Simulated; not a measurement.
Runs of the program on CrTe2. Symmetry: R-3m, No. 166, trigonal system. Conventional cell: a = 3.996 Å, b = 3.996 Å, c = 18.124 Å, α = 90.00°, β = 90.00°, γ = 120.00°. Cr (site symmetry -3m) has 6 Te at 2.74 Å as nearest neighbours. Te (site symmetry 3m) is surrounded by 3 Cr at 2.74 Å. The cell was built by a generator and needn't be a form met in nature.

```csv
level,spin,U,hubbard projectors,double counting,gap on the mesh (eV),pressure (GPa),moment (μB),largest force (eV/Å)
PBE+U,"collinear, ferromagnetic start",Cr d U = 7 eV,ortho-atomic (the default),fll (the default),none,5.3,(a),0.71
PBE,"collinear, random start",-,-,-,none,-1.7,2.66,0.20
PBEsol+U,"collinear, ferromagnetic start",Cr d U = 8 eV,ortho-atomic (the default),fll (the default),none,3.3,(b),0.67
PBE,"collinear, program default start",-,-,-,none,-1.7,2.66,0.20
```

Alike in all rows: task single point; potentials or basis built-in PAW; cell as given; k mesh 6 × 6 × 6; cutoff (eV) 420; smearing gaussian 0.05 eV.

Problem. Estimate the missing entries.

Solution. (a) 3.02; (b) 3.15.

Caveats: a cell with one magnetic atom can't hold antiferromagnetic order, which such compounds often take; the magnetic or orbital state may not be the lowest (some runs); the U is typed as a test and isn't derived for this compound (some runs); the PAW data sets come from PBE, with cores solved anew for the run's functional, which leaves a small shift of forces and pressure (some runs).

A k mesh can miss the band edges, and the runs leave out spin-orbit coupling on Te.

A gap of «none» marks a metal or a gap under the smearing width.

Not every run made on this cell is shown here.

Wall time of the runs with 3 atoms in the input: PBE single point (2 runs), 6 to 6.1 s each; PBE+U single point, 7.4 s; PBEsol+U single point, 9.4 s. They ran on 2 threads of Arm Neoverse V2. Launch command: `dft run input.yaml --threads 2 --pin off --max-ram 5632MiB --backend cpu --events-out ev --progress --plain --runs-dir out`. Each time covers all that its run computed. The hosts were shared, so the times are rough. The program was a development build.
